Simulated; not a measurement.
## Quasiparticle levels of CaS (Fm-3m)

Computed with an electronic-structure code-dev, G0W0@PBE, plasmon-pole screening, hand-made PAW set.

Input files:

```json
{
 "crystal": {"lattice": [[0.0, 2.745425, 2.745425], [2.745425, 0.0, 2.745425], [2.745425, 2.745425, 0.0]], "atoms": [{"symbol": "Ca", "position": [0.0, 0.0, 0.0]}, {"symbol": "S", "position": [0.5, 0.5, 0.5]}]},
 "basis": {"precision": "f64", "xc_grid": 2},
 "kpoints": {"mp_grid": {"grid": [4, 4, 4], "shift": [0, 0, 0]}},
 "hamiltonian": {"xc": "pbe", "dispersion": "none", "pseudopotentials": {"kind": "paw", "source": "dft"}},
 "magnetization": {"spin_polarized": false},
 "scf": {"lower_state_search": "off", "max_iter": 200, "occupations": {"method": "fixed"}, "convergence": {"dr2_threshold": "1e-10 eV"}},
 "output": {},
 "gw": {"n_empty_bands": 266, "ecut_chi": 200, "qp_bands": ["v1", "c1"]}
}
```

Linearised quasiparticle energies, zero at the top filled Kohn-Sham level among these points. VB is the top filled band, CB the lowest empty one. Points in brackets are given in fractions of the reciprocal vectors. The wave cutoff came out at 520 eV.

```csv
k,band,ε_KS (eV),Σx − Vxc (eV),Σc (eV),Z,ε_QP (eV)
Γ,VB,0.00,-2.85,1.62,0.79,-0.97
Γ,CB,4.10,6.05,-4.71,0.81,5.19
"(0, -0.5, -0.5)",CB,2.06,4.79,-4.01,0.82,2.70
```

The gap (from Γ to k = (0, -0.5, -0.5)) opens from 2.06 eV to 3.67 eV.

Electronic (ion-clamped) dielectric constant on this mesh, from the head of the inverse dielectric matrix: 5.5.

The cell is a model at fixed atoms and needn't be the relaxed known crystal. The mesh is coarse, so these are values at the stated settings, not converged ones. Band sums or response are cut, so the gap isn't at its basis limit. The gap is read on the mesh, and the crystal's band edges can lie off it. Meshes this coarse can overestimate the dielectric constant by a tenth and more.
